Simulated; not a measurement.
## AlBW, a strained cell with displaced atoms

```
W Al B
1.0
     3.12488    0.07022   -0.02850
     1.40994   -6.87857   -0.12953
     0.02761   -0.05143   -3.01657
W Al B
2 2 2
Cartesian
  3.1035 -1.2200 -2.2370
  1.5048 -5.7037 -0.7937
  1.5006 -2.6814 -0.7637
  3.1285 -4.1771 -2.5218
  1.5276 -0.3194 -0.6659
  3.0565 -6.3547 -2.3657
```

Method: PBE, with U_eff = 3.23 eV on W d (all-electron-ortho-atomic projectors), collinear spin; PAW, plane waves to 420 eV, 6×3×6 (shifted by 0, 0, 0.5 steps) mesh, fermi-dirac occupations (width 0.1 eV), atoms fixed.

The state carries no moments; the state need not be the lowest.

Question: What does the stress say?

Answer: The pressure is 28.9 GPa (compression positive), so with the atoms held at these fractions the cell would first expand; the forces are large, so a full relaxation may end otherwise. The principal stresses 16.8, 24.8, 45.1 GPa differ, so its shape would change too.

Question: Which atom feels the largest force, and which way?

Answer: The largest is on B5: 3.34 eV/Å, components (1.18, -2.97, -0.99). It makes 134° with the line to a nearest neighbour, B6 at 1.70 Å.

Question: How is the charge shared?

Answer: Bader charges in e: Al +1.39 to +1.43, B -0.90 to -0.79, W -0.69 to -0.44. In the mean Al gives up most and B takes most.

Question: Is there a gap?

Answer: It is a metal, with about 0.52 states/eV a cell as the mean within 0.25 eV of the Fermi level, mostly W d (69 %) and Al p (14 %).

Origin: a strained cell with displaced atoms, so it need not be a known compound. Caveats: the k mesh is coarse if the cell is a metal; atoms or cell far from equilibrium.

Timing: the run behind this (6 atoms in its input) took 2.2 min (wall time) on one thread (processor not recorded). The program was a development build.
